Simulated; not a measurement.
## Polymorphs of HfBi3O

All numbers below come from DFT PBE, scalar-relativistic, plane waves, PAW. Settings: cutoff 420 eV, Γ-centred meshes spaced at most about 0.3 Å⁻¹, and about 0.25 Å⁻¹ or finer for metals (2π included), Gaussian smearing. No spin polarisation.

Energies over the elements count from the elements' standard structures at the same level (O₂ as a molecule), with no fitted energy shifts.

All energies are static (0 K, no zero-point motion). Only the structures computed here compete, so a lower one can exist. Spin–orbit coupling, which can matter for Bi and Hf, is left out. A magnetic state wasn't ruled out in cells without spin, among them P6/mmm at 29.4 Å³/atom, P6/mmm at 28.6 Å³/atom, Pm-3m at 23.8 Å³/atom, P4/mmm, Pm-3m at 34.3 Å³/atom.

Invented guesses were relaxed alike, and ends that match in structure were merged. ΔE counts from the first row. Coordination counts Bi or Hf atoms around O (for each partner element, those within 1.25 times its shortest distance or 1.15 times the sum of covalent radii, where it is the nearest in units of that sum or under 1.3; the shortest distance is added where it exceeds 1.18 times the sum of covalent radii). The ends were matched against large subsets of the Crystallography Open Database and the Materials Project, so a missing match doesn't prove that a structure is unreported.

```
#                             reached from             type and space group  atoms  Å³/atom     coordination  ΔE (meV/atom)  gap on mesh (eV)  in databases
1                              random cell                 P6/mmm (No. 191)      5     29.4              O 2              0              0.00      no match
2                              random cell                 P6/mmm (No. 191)      5     28.6              O 2            232              0.00      no match
3                      Pr3InO type (Pm-3m)  antiperovskite, Pm-3m (No. 221)      5     23.8              O 6            592              0.00      no match
4  BaTiO3 type (P4mm), changed on relaxing                 P4/mmm (No. 123)      5     35.0   O 4 from 2.8 Å            932              0.00      no match
5                     RbCuBr3 type (Pm-3m)  antiperovskite, Pm-3m (No. 221)      5     34.3  O 12 from 3.9 Å           1419              0.00      no match
```

The lowest: Space group P6/mmm (No. 191), hexagonal, a = 6.627 Å, c = 3.861 Å. Around Hf lie 2 O at 1.93 Å, 6 Bi at 3.31 Å and 2 Hf at 3.86 Å; Bi has 2 Hf at 3.31 Å, 4 Bi at 3.31 Å, 4 O at 3.84 Å and 2 Bi at 3.86 Å; O is surrounded by 2 Hf at 1.93 Å and 12 Bi at 3.84 Å. Its energy over the elements is −0.67 eV/atom. It lies below the elements, which doesn't yet make it stable against other compounds or structures. An observed structure of this formula, if there is one, may be missing.

```cif
data_structure
_symmetry_space_group_name_H-M 'P 1'
_symmetry_Int_Tables_number 1
_cell_length_a 6.6273
_cell_length_b 6.6273
_cell_length_c 3.8612
_cell_angle_alpha 90.000
_cell_angle_beta 90.000
_cell_angle_gamma 120.000
_cell_volume 146.87
loop_
_atom_site_label
_atom_site_type_symbol
_atom_site_fract_x
_atom_site_fract_y
_atom_site_fract_z
_atom_site_occupancy
Hf1 Hf 0.00000 0.00000 0.00000 1
Bi1 Bi 0.50000 0.00000 0.00000 1
Bi2 Bi 0.00000 0.50000 0.00000 1
Bi3 Bi 0.50000 0.50000 0.00000 1
O1 O 0.00000 0.00000 0.50000 1
```

The second: Space group P6/mmm (No. 191), hexagonal, a = 6.531 Å, c = 3.868 Å. Around Hf lie 2 O at 1.93 Å, 12 Bi at 3.80 Å and 2 Hf at 3.87 Å; Bi has 4 Bi at 3.27 Å, 2 O at 3.27 Å, 4 Hf at 3.80 Å and 2 Bi at 3.87 Å; around O lie 2 Hf at 1.93 Å and 6 Bi at 3.27 Å. Counting Bi or Hf atoms around O, the first and the second both have O 2. Cells relaxed within their symmetry can be saddle points. Some structure types and database cells were kept out of the candidates from the start, so a known form may be missing.
